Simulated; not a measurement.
## Ordered cells of (Ga,Al)2O3 on the β-Ga2O3 lattice

Small ordered supercells, each relaxed with r2SCAN; x is the share of Al. They stand for particular orderings, not for the random alloy. The cells were built from prototypes, so some may not be known phases; spin polarisation is off.

- AlGa3O6 (Cm, 10 atoms): the symmetry is Cm (No. 8, monoclinic); a = 12.180 Å, b = 3.012 Å, c = 5.757 Å, β = 103.6° in the conventional setting, 10.26 Å³ an atom. Ga is surrounded by 6 O at 1.93–2.05 Å; Ga is surrounded by 6 O at 1.92–2.09 Å; Ga is surrounded by 4 O at 1.82–1.86 Å; Al is surrounded by 4 O at 1.77–1.80 Å; O is surrounded by 2 Al at 1.78 Å and 1 Ga at 1.98 Å; O is surrounded by 3 Ga at 1.82–1.92 Å; O is surrounded by 4 Ga at 1.86–2.05 Å; O is surrounded by 1 Al at 1.80 Å and 3 Ga at 2.04–2.09 Å (further sites aren't listed).
- AlGaO3 (C2/m, 10 atoms): space group C2/m (No. 12), monoclinic; a = 12.097 Å, b = 2.986 Å, c = 5.701 Å, β = 103.5° in the conventional setting, 10.01 Å³ an atom. Ga is surrounded by 6 O at 1.93–2.06 Å; Al is surrounded by 4 O at 1.76–1.79 Å; O is surrounded by 2 Al at 1.76 Å and 1 Ga at 1.96 Å; O is surrounded by 1 Al at 1.79 Å and 3 Ga at 2.03–2.06 Å; O is surrounded by 1 Al at 1.76 Å and 2 Ga at 1.93 Å.
- Al3GaO6 (Cm, 10 atoms): space group Cm (No. 8), monoclinic; conventional cell a = 11.948 Å, b = 2.948 Å, c = 5.664 Å, β = 103.8°, 9.69 Å³ an atom. Around Ga lie 6 O at 1.93–2.06 Å; around Al lie 6 O at 1.88–2.01 Å; around Al lie 4 O at 1.76–1.79 Å; around Al lie 4 O at 1.76–1.80 Å; around O lie 2 Al at 1.76 Å and 1 Ga at 1.94 Å; around O lie 3 Al at 1.76–1.89 Å; around O lie 2 Al at 1.79–1.95 Å and 2 Ga at 2.06 Å; around O lie 3 Al at 1.80–2.01 Å and 1 Ga at 2.01 Å (further sites aren't listed).

d is direct, i indirect.

| cell | x | volume (Å³/atom) | gap, PBE (eV) | gap, r2SCAN (eV) | gap, HSE06 (eV) |
| --- | --- | --- | --- | --- | --- |
| AlGa3O6 (Cm, 10 atoms) | 0.250 | 10.26 | 2.88 i (M₂–D (0.20) → Γ) | 3.56 i ((0.448, -0.458, -1/2) → Γ) | 4.70 i ((0.448, -0.458, -1/2) → Γ) |
| AlGaO3 (C2/m, 10 atoms) | 0.500 | 10.01 | 3.50 i (M₂–D (0.20) → Γ) | 4.22 i ((0.448, -0.458, -1/2) → Γ) | 5.33 i ((0.448, -0.458, -1/2) → Γ) |
| Al3GaO6 (Cm, 10 atoms) | 0.750 | 9.69 | 4.01 i (M₂–D (0.20) → Γ) | 4.76 i (M₂–D (0.17) → Γ) | 5.84 i (M₂–D (0.17) → Γ) |

Where an edge lies off the special points, it is a point of the mesh or the k point where a search put PBE's edge or least direct gap, reused for the other functionals, whose own edges may lie a little apart.

Coordinates of k points refer to the reciprocal vectors of the primitive cell of the runs.

The meshes of the hybrids are coarse, so their gaps aren't converged to the digits shown.

Wall time of the runs with 10 atoms in the input: PBE band structure (3 runs), 12 to 28 s each on 2 to 4 threads; r2SCAN single point (3 runs), 25 to 51 s each on 2 to 4 threads; PBE relaxation (3 runs), 56 s to 2 min each on 2 to 4 threads; r2SCAN relaxation (3 runs), 80 s to 3.2 min each on 2 to 4 threads; HSE06 single point (3 runs), 3.5 to 3.8 min each on 2 to 4 threads, plus one NVIDIA H100 GPU for 2 of the runs. They ran on 2 to 4 threads of AMD EPYC 7R13 (Zen 3) or Arm Neoverse V2, plus one NVIDIA H100 GPU for 2 of the runs. The times give a sense of scale, and aren't a controlled comparison. The hosts were shared, and the program was a development build.
